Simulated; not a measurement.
Below is a relaxed structure of BeZn2Se3. The cell was found from a proposed guess, not taken from experiment.

The calculation used an electronic-structure code, DFT PBE, scalar-relativistic, plane waves, PAW. Cutoff 420 eV, Γ-centred mesh, Gaussian smearing, no spin polarisation.

```cif
data_structure
_symmetry_space_group_name_H-M 'P 1'
_symmetry_Int_Tables_number 1
_cell_length_a 8.8476
_cell_length_b 8.8476
_cell_length_c 8.8476
_cell_angle_alpha 154.499
_cell_angle_beta 154.499
_cell_angle_gamma 36.375
_cell_volume 128.21
loop_
_atom_site_label
_atom_site_type_symbol
_atom_site_fract_x
_atom_site_fract_y
_atom_site_fract_z
_atom_site_occupancy
Be1 Be 0.00000 0.00000 0.00000 1
Zn1 Zn 0.33864 0.33864 0.00000 1
Zn2 Zn 0.66136 0.66136 0.00000 1
Se1 Se 0.75000 0.25000 0.50000 1
Se2 Se 0.42809 0.92809 0.50000 1
Se3 Se 0.07191 0.57191 0.50000 1
```

Energies over the elements count from the elements' standard structures at the same level, with no fitted energy shifts.

**Question.** Find its symmetry and describe it.

**Answer.** I-4m2 (No. 119), with Be and Zn ordered on zinc blende sites. Conventional cell: a = 3.905 Å, c = 16.811 Å. Be has 4 Se at 2.30 Å; Zn is surrounded by 4 Se at 2.46 Å; Se on a site of symmetry -4m2 is surrounded by 4 Zn at 2.46 Å; around Se on a site of symmetry 2mm lie 2 Be at 2.30 Å and 2 Zn at 2.46 Å.

**Question.** What is its formation energy per atom?

**Answer.** −0.713 eV/atom.

**Question.** Is it a metal?

**Answer.** No, the gap on the 10×10×10 mesh is 1.83 eV.

The last run used a 10×10×10 mesh for its 6-atom cell and Gaussian smearing of 0.02 eV. Kohn–Sham gaps at this level usually fall short of measured ones. The reference form of Se is held partly by dispersion forces, which this level lacks. Symmetry constrained the relaxation, so the result can be a saddle point. Another cell of the same search, in Cmc2_1, lies 15 meV/atom lower, so this cell isn't the stable form at this level.

Time and hardware: 3 of the runs behind this (PBE cell relaxation; inputs of 6 to 12 atoms) took 12 s to 2.7 min of wall time each, on one thread of AMD EPYC 9R45 (Zen 5). Launch command: `dft run input.yaml --threads 1 --pin off --max-ram 2560MiB --backend cpu --events-out ev --progress --plain --runs-dir out`. The hosts were shared, and the program was a development build.
